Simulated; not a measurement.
The calculation used DFT PBE, scalar-relativistic, plane waves, PAW. All cells share a 420 eV cutoff and Γ-centred k meshes spaced at most about 0.3 Å⁻¹ (about 0.25 or finer for metals, 2π included). No spin polarisation.

Each guess is relaxed in cell and atoms at zero pressure, on a coarse mesh first where it starts far from rest and then on a converged one. The steps can't lower the symmetry of the start, but it can rise. Energies are static (0 K, no zero-point motion).

Two unrelaxed guesses for Y3SiO:

A.

```cif
data_structure
_symmetry_space_group_name_H-M 'P6/mmm'
_symmetry_Int_Tables_number 191
_cell_length_a 5.1969
_cell_length_b 5.1969
_cell_length_c 4.0118
_cell_angle_alpha 90.000
_cell_angle_beta 90.000
_cell_angle_gamma 120.000
_cell_volume 93.83
loop_
_atom_site_label
_atom_site_type_symbol
_atom_site_symmetry_multiplicity
_atom_site_Wyckoff_symbol
_atom_site_fract_x
_atom_site_fract_y
_atom_site_fract_z
_atom_site_occupancy
Y1 Y 3 g 0.50000 0.00000 0.50000 1
Si1 Si 1 b 0.00000 0.00000 0.50000 1
O1 O 1 a 0.00000 0.00000 0.00000 1
```

B.

```cif
data_structure
_symmetry_space_group_name_H-M 'Pm-3m'
_symmetry_Int_Tables_number 221
_cell_length_a 4.4241
_cell_length_b 4.4241
_cell_length_c 4.4241
_cell_angle_alpha 90.000
_cell_angle_beta 90.000
_cell_angle_gamma 90.000
_cell_volume 86.59
loop_
_atom_site_label
_atom_site_type_symbol
_atom_site_symmetry_multiplicity
_atom_site_Wyckoff_symbol
_atom_site_fract_x
_atom_site_fract_y
_atom_site_fract_z
_atom_site_occupancy
Y1 Y 3 d 0.50000 0.00000 0.00000 1
Si1 Si 1 b 0.50000 0.50000 0.50000 1
O1 O 1 a 0.00000 0.00000 0.00000 1
```

Question: Where do they end, and which end is lower?

Answer: B ends lower, by 1.27 eV/atom. A: P6/mmm at 18.8 Å³/atom → P6/mmm at 25.4 Å³/atom; B: Pm-3m at 17.3 Å³/atom → Pm-3m (antiperovskite type) at 20.3 Å³/atom. Counting Si or Y atoms around O (for each partner element, those within 1.25 times its shortest distance or 1.15 times the sum of covalent radii, where it is the nearest in units of that sum or under 1.3), the end of A has O 2 and the end of B has O 6. End of A. Conventional cell: a = 6.416 Å, c = 3.568 Å. Y is surrounded by 2 Si at 3.21 Å, 4 Y at 3.21 Å, 2 Y at 3.57 Å and 4 O at 3.67 Å; around Si lie 2 O at 1.78 Å and 6 Y at 3.21 Å; around O lie 2 Si at 1.78 Å, 2 O at 3.57 Å and 12 Y at 3.67 Å. End of B. Conventional cell: a = 4.661 Å. Y is surrounded by 2 O at 2.33 Å, 4 Si at 3.30 Å and 8 Y at 3.30 Å; around Si lie 12 Y at 3.30 Å; around O lie 6 Y at 2.33 Å.

Cells without such a test can be saddle points. Shaken at random and relaxed again, the end of B came back. A magnetic state wasn't ruled out in cells without spin, among them Pm-3m, P6/mmm.
